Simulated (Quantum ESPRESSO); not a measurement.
# GaAs (Amm2) in Quantum ESPRESSO: reference runs

How does GaAs come out in PBE? The cell is run as given and disturbed.

Everything below comes from runs of Quantum ESPRESSO 7.5. Logs are shortened: lines on timing, memory, paths and dates and some standing lists are left out, and cuts for length are marked.

**1. The structure**

It takes space group Amm2 (No. 38, orthorhombic). Conventional cell: a = 5.456 Å, b = 4.909 Å, c = 4.154 Å, α = 90.00°, β = 90.00°, γ = 90.00°. Ga (site symmetry mm2) is surrounded by 1 As at 1.84 Å. Around As (site symmetry mm2) lie 1 Ga at 1.84 Å.

The cell was built by a generator and needn't be a form met in nature.

**2. Single point, PBE**

The input, pw.in:

```
&CONTROL
  calculation = 'scf'
  prefix = 'pwscf'
  outdir = './tmp'
  pseudo_dir = './pseudo'
  tprnfor = .true.
  tstress = .true.
  disk_io = 'nowf'
/
&SYSTEM
  ibrav = 0
  nat = 2
  ntyp = 2
  ecutwfc = 70
  ecutrho = 560
  nbnd = 15
  occupations = 'smearing'
  smearing = 'fd'
  degauss = 0.00367493
/
&ELECTRONS
  conv_thr = 4d-10
  electron_maxstep = 120
  mixing_beta = 0.5
/
ATOMIC_SPECIES
Ga    69.7230 Ga.pbe-dn-kjpaw_psl.1.0.0.UPF
As    74.9216 As.pbe-n-rrkjus_psl.0.2.UPF
CELL_PARAMETERS angstrom
   5.4563277200    0.0000000000    0.0000000000
   0.0000000000    2.4542578700    2.0771624700
   0.0000000000   -2.4542578700    2.0771624700
ATOMIC_POSITIONS crystal
Ga     0.0000000000    0.1380064600    0.1380064600
As     0.0000000000    0.6942999900    0.6942999900
K_POINTS automatic
5 8 8 0 0 0
```

Potentials or basis: SSSP 1.3 efficiency PBE.

The run is started by

```console
OMP_NUM_THREADS=1 pw.x -in pw.in > pw.out
```

pw.out:

```text
This program is part of the open-source Quantum ESPRESSO suite
     for quantum simulation of materials; please cite
         "P. Giannozzi et al., J. Phys.:Condens. Matter 21 395502 (2009);
         "P. Giannozzi et al., J. Phys.:Condens. Matter 29 465901 (2017);
         "P. Giannozzi et al., J. Chem. Phys. 152 154105 (2020);
     in publications or presentations arising from this work. More details at

     file Ga.pbe-dn-kjpaw_psl.1.0.0.UPF: wavefunction(s)  4S renormalized
     Message from routine setup:
     using ibrav=0 with symmetry is DISCOURAGED, use correct ibrav instead

     G-vector sticks info
     --------------------
     sticks:   dense  smooth     PW     G-vecs:    dense   smooth      PW
     Sum        2773    1399    423                83919    29707    4933

     Using Slab Decomposition

     bravais-lattice index     =            0
     lattice parameter (alat)  =      10.3110  a.u.
     unit-cell volume          =     375.4203 (a.u.)^3
     number of atoms/cell      =            2
     number of atomic types    =            2
     number of electrons       =        18.00
     number of Kohn-Sham states=           15
     kinetic-energy cutoff     =      70.0000  Ry
     charge density cutoff     =     560.0000  Ry
     scf convergence threshold =      4.0E-10
     mixing beta               =       0.5000
     number of iterations used =            8  plain     mixing
     Exchange-correlation= PBE
                           (   1   4   3   4   0   0   0)

     celldm(1)=  10.310965  celldm(2)=   0.000000  celldm(3)=   0.000000
     celldm(4)=   0.000000  celldm(5)=   0.000000  celldm(6)=   0.000000

     crystal axes: (cart. coord. in units of alat)
               a(1) = (   1.000000   0.000000   0.000000 )
               a(2) = (   0.000000   0.449800   0.380689 )
               a(3) = (   0.000000  -0.449800   0.380689 )

     reciprocal axes: (cart. coord. in units 2 pi/alat)
               b(1) = (  1.000000  0.000000 -0.000000 )
               b(2) = ( -0.000000  1.111604  1.313409 )
               b(3) = (  0.000000 -1.111604  1.313409 )

     PseudoPot. # 1 for Ga read from file:
     Ga.pbe-dn-kjpaw_psl.1.0.0.UPF
     Pseudo is Projector augmented-wave + core cor, Zval = 13.0
     Generated using "atomic" code by A. Dal Corso  v.5.1
     Shape of augmentation charge: PSQ
     Using radial grid of 1205 points,  6 beta functions with:
                l(1) =   0
                l(2) =   0
                l(3) =   1
                l(4) =   1
                l(5) =   2
                l(6) =   2
     Q(r) pseudized with 0 coefficients

     PseudoPot. # 2 for As read from file:
     As.pbe-n-rrkjus_psl.0.2.UPF
     Pseudo is Ultrasoft + core correction, Zval =  5.0
     Generated using "atomic" code by A. Dal Corso  v.5.0.99 svn rev. 10869
     Using radial grid of 1209 points,  4 beta functions with:
                l(1) =   0
                l(2) =   0
                l(3) =   1
                l(4) =   1
     Q(r) pseudized with 0 coefficients

     atomic species   valence    mass     pseudopotential
     Ga               13.00    69.72300     Ga( 1.00)
     As                5.00    74.92160     As( 1.00)

      4 Sym. Ops. (no inversion) found

   Cartesian axes

     site n.     atom                  positions (alat units)
         1        Ga     tau(   1) = (   0.0000000   0.0000000   0.1050750  )
         2        As     tau(   2) = (   0.0000000   0.0000000   0.5286244  )

     number of k points=    63  Fermi-Dirac smearing, width (Ry)=  0.0037
                       cart. coord. in units 2pi/alat
        k(    1) = (   0.0000000   0.0000000   0.0000000), wk =   0.0062500
        k(    2) = (   0.0000000  -0.1389506   0.1641761), wk =   0.0250000
        k(    3) = (   0.0000000  -0.2779011   0.3283522), wk =   0.0250000
        k(    4) = (   0.0000000  -0.4168517   0.4925284), wk =   0.0250000
        k(    5) = (   0.0000000   0.5558022  -0.6567045), wk =   0.0125000
        k(    6) = (   0.0000000   0.0000000   0.3283522), wk =   0.0125000
[... 55 lines left out ...]
        k(   62) = (   0.4000000   0.8337033  -0.0000000), wk =   0.0250000
        k(   63) = (   0.4000000   0.0000000  -1.3134090), wk =   0.0125000

     Dense  grid:    83919 G-vectors     FFT dimensions: (  80,  45,  45)

     Smooth grid:    29707 G-vectors     FFT dimensions: (  60,  36,  36)

     Initial potential from superposition of free atoms

     starting charge      17.9968, renormalised to      18.0000
     Starting wfcs are   13 randomized atomic wfcs +    2 random wfcs

     Self-consistent Calculation

     iteration #  1     ecut=    70.00 Ry     beta= 0.50
     Davidson diagonalization with overlap
     ethr =  1.00E-02,  avg # of iterations =  7.7

     Threshold (ethr) on eigenvalues was too large:
     Diagonalizing with lowered threshold

     Davidson diagonalization with overlap
     ethr =  4.86E-04,  avg # of iterations =  6.2

     total energy              =    -295.78791147 Ry
     estimated scf accuracy    <       0.10738780 Ry

     iteration #  2     ecut=    70.00 Ry     beta= 0.50
     Davidson diagonalization with overlap
     ethr =  5.97E-04,  avg # of iterations =  2.1

     total energy              =    -295.80839143 Ry
     estimated scf accuracy    <       0.00611912 Ry

     iteration #  3     ecut=    70.00 Ry     beta= 0.50
     Davidson diagonalization with overlap
     ethr =  3.40E-05,  avg # of iterations =  7.1

     total energy              =    -295.81292590 Ry
     estimated scf accuracy    <       0.00485602 Ry
[... 47 lines left out ...]
     total energy              =    -295.81347189 Ry
     estimated scf accuracy    <       0.00000002 Ry

     iteration # 11     ecut=    70.00 Ry     beta= 0.50
     Davidson diagonalization with overlap
     ethr =  9.45E-11,  avg # of iterations =  4.4

     total energy              =    -295.81347190 Ry
     estimated scf accuracy    <          1.6E-09 Ry

     iteration # 12     ecut=    70.00 Ry     beta= 0.50
     Davidson diagonalization with overlap
     ethr =  9.10E-12,  avg # of iterations =  4.0

     End of self-consistent calculation

          k = 0.0000 0.0000 0.0000 (  3709 PWs)   bands (ev):

   -12.1773 -11.3336 -11.1676 -11.0901 -10.9218  -9.1913   0.5051   2.2676
     4.9434   6.4754   7.5191   9.8568  12.7978  14.8833  16.4011

          k = 0.0000-0.1390 0.1642 (  3695 PWs)   bands (ev):

   -12.1037 -11.3217 -11.1745 -11.0889 -10.9266  -9.0762   0.7475   1.1737
     4.3714   7.0149   8.2491  11.0385  11.5340  13.8120  16.6126

          k = 0.0000-0.2779 0.3284 (  3701 PWs)   bands (ev):

   -11.9466 -11.3025 -11.1921 -11.0633 -10.9367  -8.6907  -1.1519   1.4556
     4.6347   7.7611   8.9807   9.1786  11.2147  14.7295  16.0101

          k = 0.0000-0.4169 0.4925 (  3704 PWs)   bands (ev):

   -11.8256 -11.2976 -11.2108 -11.0048 -10.9452  -8.0133  -3.2639   2.5394
     5.3538   6.9434   8.5458   8.9806  11.0897  12.9341  15.8815
[... 283 lines left out ...]
   -12.0763 -11.2108 -11.1030 -10.9793 -10.9792  -5.5408  -2.3281  -0.8086
     2.7712   3.9407   7.6470  10.0602  12.6400  14.2904  16.2038

          k = 0.4000 0.8337-0.0000 (  3740 PWs)   bands (ev):

   -12.0945 -11.2042 -11.1163 -10.9871 -10.9762  -6.3437  -1.1203  -0.2444
     2.4251   3.1922   8.5948  10.9849  11.9814  13.1473  15.5263

          k = 0.4000 0.0000-1.3134 (  3732 PWs)   bands (ev):

   -12.1191 -11.2103 -11.0741 -10.9835 -10.9717  -4.9152  -2.0529  -1.2025
     1.3679   4.1655   8.6790   9.3493  11.2808  15.0570  16.1736

     the Fermi energy is     4.5365 ev

!    total energy              =    -295.81347190 Ry
     estimated scf accuracy    <          2.1E-10 Ry
     smearing contrib. (-TS)   =      -0.00038411 Ry
     internal energy E=F+TS    =    -295.81308779 Ry

     The total energy is F=E-TS. E is the sum of the following terms:
     one-electron contribution =    -175.07694230 Ry
     hartree contribution      =     101.63182620 Ry
     xc contribution           =     -47.82574331 Ry
     ewald contribution        =     -62.85527781 Ry
     one-center paw contrib.   =    -111.68695057 Ry

     convergence has been achieved in  12 iterations

     Forces acting on atoms (cartesian axes, Ry/au):

     atom    1 type  1   force =     0.00000000    0.00000000    0.49896017
     atom    2 type  2   force =     0.00000000   -0.00000000   -0.49896017

     Total force =     0.705636     Total SCF correction =     0.000006

     Computing stress (Cartesian axis) and pressure

          total   stress  (Ry/bohr**3)                   (kbar)     P=      391.14
  -0.00000948  -0.00000000  -0.00000000           -1.39       -0.00       -0.00
   0.00000000   0.00150512   0.00000000            0.00      221.41        0.00
   0.00000000   0.00000000   0.00648111            0.00        0.00      953.40

=------------------------------------------------------------------------------=
   JOB DONE.
=------------------------------------------------------------------------------=
```

Wall time 2.7 min (1 thread of Intel Xeon Platinum 8259CL at 2.50GHz (Skylake/Cascade Lake), shared host); peak memory 0.38 GiB.

Results:

| Quantity | Value |
| --- | --- |
| Free energy | -4024.7473 eV |
| Pressure | 39.1 GPa |
| Largest force | 12.829 eV/Å |
| Band gap on the k mesh | none (metal or under the smearing width) |

Forces in eV/Å, atoms in the order of the input:
```
Ga    0.000   0.000  12.829
As    0.000   0.000 -12.829
```

Caveat: the pressure on the cell as given is tens of GPa; this functional lacks dispersion, which binds the layers, so the pressure and a relaxed spacing across them are unreliable; forces of over 1 eV/Å show positions far from the minimum, so gaps and moduli don't describe the material at rest.

**3. Single point, PBE (atoms moved at random, drawn with an rms of 0.05 Å)**

Changes to pw.in since step 2:

```diff
@@ -33,4 +33,4 @@
 ATOMIC_POSITIONS crystal
-Ga     0.0000000000    0.1380064600    0.1380064600
-As     0.0000000000    0.6942999900    0.6942999900
+Ga     0.0079320000    0.1353990000    0.1417010000
+As     0.0020530000    0.6764100000    0.6784890000
 K_POINTS automatic
```

Potentials or basis: SSSP 1.3 efficiency PBE.

The run is started by

```console
OMP_NUM_THREADS=1 pw.x -in pw.in > pw.out
```

pw.out:

```text
This program is part of the open-source Quantum ESPRESSO suite
     for quantum simulation of materials; please cite
         "P. Giannozzi et al., J. Phys.:Condens. Matter 21 395502 (2009);
         "P. Giannozzi et al., J. Phys.:Condens. Matter 29 465901 (2017);
         "P. Giannozzi et al., J. Chem. Phys. 152 154105 (2020);
     in publications or presentations arising from this work. More details at

     file Ga.pbe-dn-kjpaw_psl.1.0.0.UPF: wavefunction(s)  4S renormalized

     G-vector sticks info
     --------------------
     sticks:   dense  smooth     PW     G-vecs:    dense   smooth      PW
     Sum        2773    1399    423                83919    29707    4933

     Using Slab Decomposition

     bravais-lattice index     =            0
     lattice parameter (alat)  =      10.3110  a.u.
     unit-cell volume          =     375.4203 (a.u.)^3
     number of atoms/cell      =            2
     number of atomic types    =            2
     number of electrons       =        18.00
     number of Kohn-Sham states=           15
     kinetic-energy cutoff     =      70.0000  Ry
     charge density cutoff     =     560.0000  Ry
     scf convergence threshold =      4.0E-10
     mixing beta               =       0.5000
     number of iterations used =            8  plain     mixing
     Exchange-correlation= PBE
                           (   1   4   3   4   0   0   0)

     celldm(1)=  10.310965  celldm(2)=   0.000000  celldm(3)=   0.000000
     celldm(4)=   0.000000  celldm(5)=   0.000000  celldm(6)=   0.000000

     crystal axes: (cart. coord. in units of alat)
               a(1) = (   1.000000   0.000000   0.000000 )
               a(2) = (   0.000000   0.449800   0.380689 )
               a(3) = (   0.000000  -0.449800   0.380689 )

     reciprocal axes: (cart. coord. in units 2 pi/alat)
               b(1) = (  1.000000  0.000000 -0.000000 )
               b(2) = ( -0.000000  1.111604  1.313409 )
               b(3) = (  0.000000 -1.111604  1.313409 )

     PseudoPot. # 1 for Ga read from file:
     Ga.pbe-dn-kjpaw_psl.1.0.0.UPF
     Pseudo is Projector augmented-wave + core cor, Zval = 13.0
     Generated using "atomic" code by A. Dal Corso  v.5.1
     Shape of augmentation charge: PSQ
     Using radial grid of 1205 points,  6 beta functions with:
                l(1) =   0
                l(2) =   0
                l(3) =   1
                l(4) =   1
                l(5) =   2
                l(6) =   2
     Q(r) pseudized with 0 coefficients

     PseudoPot. # 2 for As read from file:
     As.pbe-n-rrkjus_psl.0.2.UPF
     Pseudo is Ultrasoft + core correction, Zval =  5.0
     Generated using "atomic" code by A. Dal Corso  v.5.0.99 svn rev. 10869
     Using radial grid of 1209 points,  4 beta functions with:
                l(1) =   0
                l(2) =   0
                l(3) =   1
                l(4) =   1
     Q(r) pseudized with 0 coefficients

     atomic species   valence    mass     pseudopotential
     Ga               13.00    69.72300     Ga( 1.00)
     As                5.00    74.92160     As( 1.00)

     No symmetry found

   Cartesian axes

     site n.     atom                  positions (alat units)
         1        Ga     tau(   1) = (   0.0079320  -0.0028346   0.1054888  )
         2        As     tau(   2) = (   0.0020530  -0.0009351   0.5157948  )

     number of k points=   162  Fermi-Dirac smearing, width (Ry)=  0.0037

     Number of k-points >= 100: set verbosity='high' to print them.

     Dense  grid:    83919 G-vectors     FFT dimensions: (  80,  45,  45)

     Smooth grid:    29707 G-vectors     FFT dimensions: (  60,  36,  36)

     Initial potential from superposition of free atoms

     starting charge      17.9968, renormalised to      18.0000
     Starting wfcs are   13 randomized atomic wfcs +    2 random wfcs

     Self-consistent Calculation

     iteration #  1     ecut=    70.00 Ry     beta= 0.50
     Davidson diagonalization with overlap
     ethr =  1.00E-02,  avg # of iterations =  7.4

     Threshold (ethr) on eigenvalues was too large:
     Diagonalizing with lowered threshold

     Davidson diagonalization with overlap
     ethr =  4.66E-04,  avg # of iterations =  6.1

     total energy              =    -295.84483011 Ry
     estimated scf accuracy    <       0.10031444 Ry

     iteration #  2     ecut=    70.00 Ry     beta= 0.50
     Davidson diagonalization with overlap
     ethr =  5.57E-04,  avg # of iterations =  2.2

     total energy              =    -295.86450140 Ry
     estimated scf accuracy    <       0.00567012 Ry

     iteration #  3     ecut=    70.00 Ry     beta= 0.50
     Davidson diagonalization with overlap
     ethr =  3.15E-05,  avg # of iterations =  7.5

     total energy              =    -295.86868918 Ry
     estimated scf accuracy    <       0.00460150 Ry

     iteration #  4     ecut=    70.00 Ry     beta= 0.50
     Davidson diagonalization with overlap
     ethr =  2.56E-05,  avg # of iterations =  1.3

     total energy              =    -295.86897910 Ry
     estimated scf accuracy    <       0.00171983 Ry

     iteration #  5     ecut=    70.00 Ry     beta= 0.50
     Davidson diagonalization with overlap
     ethr =  9.55E-06,  avg # of iterations =  2.8

     total energy              =    -295.86911157 Ry
     estimated scf accuracy    <       0.00008727 Ry

     iteration #  6     ecut=    70.00 Ry     beta= 0.50
     Davidson diagonalization with overlap
     c_bands:  1 eigenvalues not converged
     c_bands:  1 eigenvalues not converged
     ethr =  4.85E-07,  avg # of iterations =  7.7

     total energy              =    -295.86923301 Ry
     estimated scf accuracy    <       0.00001984 Ry

     iteration #  7     ecut=    70.00 Ry     beta= 0.50
     Davidson diagonalization with overlap
     ethr =  1.10E-07,  avg # of iterations =  3.3

     total energy              =    -295.86923666 Ry
     estimated scf accuracy    <       0.00000073 Ry

     iteration #  8     ecut=    70.00 Ry     beta= 0.50
     Davidson diagonalization with overlap
     ethr =  4.07E-09,  avg # of iterations =  6.4

     total energy              =    -295.86923791 Ry
     estimated scf accuracy    <       0.00000014 Ry

     iteration #  9     ecut=    70.00 Ry     beta= 0.50
     Davidson diagonalization with overlap
     ethr =  7.97E-10,  avg # of iterations =  4.5

     total energy              =    -295.86923798 Ry
     estimated scf accuracy    <       0.00000006 Ry

     iteration # 10     ecut=    70.00 Ry     beta= 0.50
     Davidson diagonalization with overlap
     ethr =  3.19E-10,  avg # of iterations =  1.5

     total energy              =    -295.86923798 Ry
     estimated scf accuracy    <       0.00000001 Ry

     iteration # 11     ecut=    70.00 Ry     beta= 0.50
     Davidson diagonalization with overlap
     ethr =  6.21E-11,  avg # of iterations =  4.3

     total energy              =    -295.86923799 Ry
     estimated scf accuracy    <          1.5E-09 Ry

     iteration # 12     ecut=    70.00 Ry     beta= 0.50
     Davidson diagonalization with overlap
     ethr =  8.50E-12,  avg # of iterations =  4.7

     End of self-consistent calculation

     Number of k-points >= 100: set verbosity='high' to print the bands.

     the Fermi energy is     4.5243 ev

!    total energy              =    -295.86923799 Ry
     estimated scf accuracy    <          5.5E-12 Ry
     smearing contrib. (-TS)   =      -0.00045187 Ry
     internal energy E=F+TS    =    -295.86878612 Ry

     The total energy is F=E-TS. E is the sum of the following terms:
     one-electron contribution =    -174.47639901 Ry
     hartree contribution      =     101.31346748 Ry
     xc contribution           =     -47.79316663 Ry
     ewald contribution        =     -63.26621690 Ry
     one-center paw contrib.   =    -111.64647106 Ry

     convergence has been achieved in  12 iterations

     Forces acting on atoms (cartesian axes, Ry/au):

     atom    1 type  1   force =     0.00864167   -0.00018461    0.31932097
     atom    2 type  2   force =    -0.00864167    0.00018461   -0.31932097

     Total force =     0.451753     Total SCF correction =     0.000010

     Computing stress (Cartesian axis) and pressure

          total   stress  (Ry/bohr**3)                   (kbar)     P=      345.68
  -0.00000766  -0.00000003   0.00005178           -1.13       -0.00        7.62
  -0.00000003   0.00152717  -0.00002504           -0.00      224.66       -3.68
   0.00005178  -0.00002504   0.00553014            7.62       -3.68      813.51

=------------------------------------------------------------------------------=
   JOB DONE.
=------------------------------------------------------------------------------=
```

Run time: 5.4 min. Hardware: 1 thread of Intel Xeon Platinum 8259CL at 2.50GHz (Skylake/Cascade Lake), shared host; peak memory 0.46 GiB.

What came out:

| Item | Value |
| --- | --- |
| Free energy | -4025.5061 eV |
| Pressure | 34.6 GPa |
| Largest force | 8.213 eV/Å |
| Band gap on the k mesh | none (metal or under the smearing width) |

Forces on the atoms (eV/Å):
```
Ga   0.222 -0.005  8.210
As  -0.222  0.005 -8.210
```

Stress tensor (GPa, compression positive):
```
-0.11  0.00  0.76
 0.00 22.47 -0.37
 0.76 -0.37 81.35
```
